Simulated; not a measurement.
This guess for MoW7 is about to be relaxed.

```cif
data_structure
_symmetry_space_group_name_H-M 'P 1'
_symmetry_Int_Tables_number 1
_cell_length_a 6.4300
_cell_length_b 6.4300
_cell_length_c 3.2140
_cell_angle_alpha 90.000
_cell_angle_beta 90.000
_cell_angle_gamma 90.000
_cell_volume 132.88
loop_
_atom_site_label
_atom_site_type_symbol
_atom_site_fract_x
_atom_site_fract_y
_atom_site_fract_z
_atom_site_occupancy
Mo1 Mo 0.00000 0.00000 0.00000 1
W1 W 0.75000 0.25000 0.50000 1
W2 W 0.50000 0.50000 0.00000 1
W3 W 0.25000 0.75000 0.50000 1
W4 W 0.75000 0.75000 0.50000 1
W5 W 0.00000 0.50000 0.00000 1
W6 W 0.50000 0.00000 0.00000 1
W7 W 0.25000 0.25000 0.50000 1
```

Computed with an electronic-structure code, DFT PBE, scalar-relativistic, plane waves, PAW. Cutoff 420 eV, Gaussian smearing, Γ-centred meshes. Cell and atoms relax first on a coarse mesh, the cell is then made exact in the group found at 0.06 to 0.08 Å, and last on a converged mesh; the steps can't lower the symmetry of their start. No spin polarisation.

A guess keeps its type if space group and coordination stay and the shape of the cell changes little (axis ratios within about 15 %, angles within 6°); the volume may change.

**Question.** Will the relaxed cell still be of the starting type?

**Answer.** It keeps its type. The symmetry stays P4/mmm (No. 123). The volume per atom shrinks by 3.1 %, from 16.6 to 16.1 Å³. The shortest distance goes from 2.78 Å (Mo–W and W–W) to 2.75 Å (Mo–W). The ratio c/a of the conventional cell changes by a factor of 1.00. Counting neighbours within 15 % of an atom's shortest distance, the start has Mo 8, W 8 and the end Mo 8, W 8.

The last run used a 6×6×10 mesh (in the run's order of axes) for its 8-atom cell and Gaussian smearing of 0.10 eV. These runs have no spin–orbit coupling, which can matter for W. A structure relaxed within its symmetry needn't be a true minimum.

Wall-clock times with 8 atoms in the input, where recorded: PBE single point, 88 s; PBE cell relaxation (2 runs), 63 s to 6.4 min each. They ran on one thread of AMD EPYC 7R43 (Zen 3). Launch command: `dft run input.yaml --threads 1 --pin off --max-ram 2560MiB --backend cpu --events-out ev --progress --plain --runs-dir out`. The times give a sense of scale, and aren't a controlled comparison. The hosts were shared with other jobs. The program was a development build.
